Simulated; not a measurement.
RbAgI2 as one 4-atom ordering (P4/mmm) on the rocksalt lattice, relaxed with r2SCAN in a PAW code. The symmetry is P4/mmm (No. 123, tetragonal); conventional cell a = 4.810 Å, c = 6.780 Å, 39.21 Å³ an atom. Around Rb lie 6 I at 3.39–3.40 Å; around I lie 2 Rb at 3.39 Å and 4 Ag at 3.40 Å; around Ag lie 6 I at 3.39–3.40 Å; around I lie 2 Ag at 3.39 Å and 4 Rb at 3.40 Å.

The axes x, y and z are those of this cell:
```yaml
crystal:
  lattice:
    - [4.80971, 0.00000, 0.00000]
    - [0.00000, 4.80971, 0.00000]
    - [0.00000, 0.00000, 6.77995]
  atoms:
    - { symbol: Rb, position: [0.00000, 0.00000, 0.00000] }
    - { symbol: I, position: [0.00000, 0.00000, 0.50000] }
    - { symbol: Ag, position: [0.50000, 0.50000, 0.50000] }
    - { symbol: I, position: [0.50000, 0.50000, 0.00000] }
```

Unstrained: With PBE the valence top lies at R and the conduction bottom at Γ, 0.975 eV higher; the smallest vertical gap, at Γ, is 1.381 eV. The r2SCAN gap is indirect, 1.530 eV (R to Γ), below the direct gap of 1.930 eV at Γ. The HSE06 gap is indirect, 2.100 eV (R to Γ), below the direct gap of 2.470 eV at Γ. Meshes: PBE 6×6×4, r2SCAN 6×6×4, HSE06 4×4×4. Strains are changes of length per length. After each strain the atoms were relaxed again with r2SCAN within the symmetry that the strain leaves, so tilts or polar shifts that break it weren't tested; points keep the names that they have in the unstrained zone. These are computed values for a spin-unpolarised cell that may be hypothetical; none is a measurement.

Question: Apply epitaxial -5.89 % in the xy plane, free normal strain +2.55 %. How far does the gap move, against the unstrained cell?

Answer: PBE: the gap goes from 0.975 to 0.866 eV (-0.109 eV); the edges move from R → Γ to X → Γ. r2SCAN: the gap goes from 1.530 to 1.437 eV (-0.093 eV); the edges move from R → Γ to X → Γ. HSE06: the gap goes from 2.100 to 2.009 eV (-0.091 eV); the edges move from R → Γ to X → Γ. The r2SCAN energy rises by 51.1 meV an atom.

Question: Apply biaxial -5.87 % in x and y, z held. How far does the gap move, against the unstrained cell?

Answer: PBE: the gap goes from 0.975 to 0.882 eV (-0.093 eV); the edges move from R → Γ to X → Γ. r2SCAN: the gap goes from 1.530 to 1.457 eV (-0.073 eV); the edges move from R → Γ to X → Γ. HSE06: the gap goes from 2.100 to 2.028 eV (-0.072 eV); the edges move from R → Γ to X → Γ. The r2SCAN energy rises by 53.4 meV an atom.

No spin-orbit coupling is included; it can move band edges with weight on the heavy atoms by tenths of an eV.

The meshes of the hybrids are coarse, so their gaps aren't converged to the digits shown.

Wall-clock times with 4 atoms in the input: PBE single point (2 runs), 2.1 to 2.2 s each on 4 threads; r2SCAN single point (3 runs), 5.1 to 16 s each on 2 to 4 threads; PBE band structure, 12 s on 2 threads; PBE relaxation, 23 s on 2 threads; r2SCAN relaxation, 43 s on 2 threads; HSE06 single point (3 runs), 60 s to 2.9 min each on 2 to 4 threads. They ran on Arm Neoverse V1 (where recorded). Launch command of the longest: `dft run input.yaml --threads 2 --pin off --max-ram 2211MiB --backend cpu --events-out ev --progress --plain --runs-dir out`. This isn't a like-for-like benchmark. Some hosts were shared, and the program was a development build.
